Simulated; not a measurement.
# GdGa2 under several functionals and dispersion corrections (calculated)

Starting cell:

```
CELL_PARAMETERS angstrom
4.21841 0.00000 0.00000
-2.10920 3.65325 0.00000
0.00000 0.00000 4.14601
ATOMIC_POSITIONS crystal
Gd 0.00000 0.00000 0.00000
Ga 0.33333 0.66667 0.50000
Ga 0.66667 0.33333 0.50000
```

Plane waves and PAW, scalar-relativistic (no spin–orbit coupling), 8×8×6 k-mesh. Spin-polarised, started with parallel moments of up to 7.9 μB. In the setting of the table the starting cell (space group P6/mmm) has 4.218 × 4.218 × 4.146 Å, angles 90.0 / 90.0 / 120.0°. Each functional was followed to zero pressure with shape and atoms relaxed, then fitted over four more volumes within ±4 % of it.

(1) Order the functionals by equilibrium volume, smallest first.
A. revPBE +U (Gd: 6.0 eV)
B. BLYP +U (Gd: 6.0 eV)
C. r2SCAN + rVV10 +U (Gd: 4.0 eV)

(2) What are the cells and stiffnesses?

Answers

(1) C (21.06 Å³/atom), A (22.21 Å³/atom), B (22.82 Å³/atom).

(2) 
| functional | V0 (Å³/atom) | cell | B0 (GPa) | B′ from the pressures | gap on the mesh | largest moment in an atom's sphere (μB) | cutoff (eV) |
| --- | --- | --- | --- | --- | --- | --- | --- |
| r2SCAN + rVV10 +U (Gd: 4.0 eV) | 21.06 | 4.179 × 4.179 × 4.177 Å, angles 90.0 / 90.0 / 120.0° | 81 | 4.0 | zero (metallic on this mesh) | 7.18 | 500 |
| BLYP +U (Gd: 6.0 eV) | 22.82 | 4.286 × 4.286 × 4.303 Å, angles 90.0 / 90.0 / 120.0° | 62 | 4.4 | zero (metallic on this mesh) | 7.16 | 420 |
| revPBE +U (Gd: 6.0 eV) | 22.21 | 4.266 × 4.266 × 4.224 Å, angles 90.0 / 90.0 / 120.0° | 65 | – | zero (metallic on this mesh) | 7.16 | 420 |

The volumes span 8.4 %, from r2SCAN + rVV10 +U (Gd: 4.0 eV) to BLYP +U (Gd: 6.0 eV), and the stiffness falls as the cell grows. B′ is left blank where a third-order fit to these five points leaves it in doubt. Of 5 runs of this kind 2 are left out: 2 are in doubt (a loose fit, a gap or moment that comes and goes along the fit, no cell at zero pressure, a state that may not be the lowest or a known fault).

Caveats: filled bands differ between k-points; not tested for a lower state; only parallel moments were run, and the real order may differ; state of the open shells carried from another run; the cell was built on a prototype listed for this compound, which may not be its ambient form.

Points behind the fit for r2SCAN + rVV10 +U (Gd: 4.0 eV):

| V (Å³/atom) | E − Emin (meV/atom) | P (GPa) |
| --- | --- | --- |
| 20.212 | 9.19 | 3.60 |
| 20.633 | 2.23 | 1.71 |
| 21.054 | 0.00 | 0.03 |
| 21.475 | 2.02 | -1.52 |
| 21.896 | 7.92 | -2.91 |

The equilibrium volume depends clearly on the functional, while the local moment barely does. This fits trivalent Gd with a half-filled, compact 4f shell that takes little part in bonding; the small excess over the pure 4f spin moment probably comes from polarised 5d states. Cohesion rests instead on the Ga sp network and its mixing with Gd 5d. Gd supplies more electrons than the honeycomb Ga layers need for a graphite-like filling, so metallic behaviour is expected.

The bulk modulus falls from 81 to 65 to 62 GPa as the volume rises, as expected when valence density and orbital overlap decrease. The expansion is not uniform, however: revPBE gives a cell shorter along c than along a, BLYP the reverse, and r2SCAN + rVV10 nearly equal lengths. The balance between in-plane Ga bonding and interlayer Gd–Ga bonding is therefore less settled than the volume order alone suggests. The smaller r2SCAN + rVV10 cell may reflect its semilocal part, the dispersion term or the lower U, so it is no measure of dispersion binding.

Cost: 21 of the runs behind this (inputs of 3 atoms) needed 1.6 to 32 s of wall time each (median 12 s), on 4 threads of Arm Neoverse V1. For example: PBE+U single point (2 runs), 1.6 to 3.1 s each; revPBE+U fixed-volume relaxation (6 runs), 8.5 to 14 s each; BLYP+U fixed-volume relaxation (6 runs), 9 to 13 s each; PBE+U fixed-volume relaxation, 14 s. Launch command: `dft run input.yaml --threads 4 --pin off --max-ram 6144MiB --backend cpu --events-out ev --progress --plain --runs-dir out`. The times give a sense of scale, and aren't a controlled comparison. The hosts were shared with other jobs. The program was a development build.
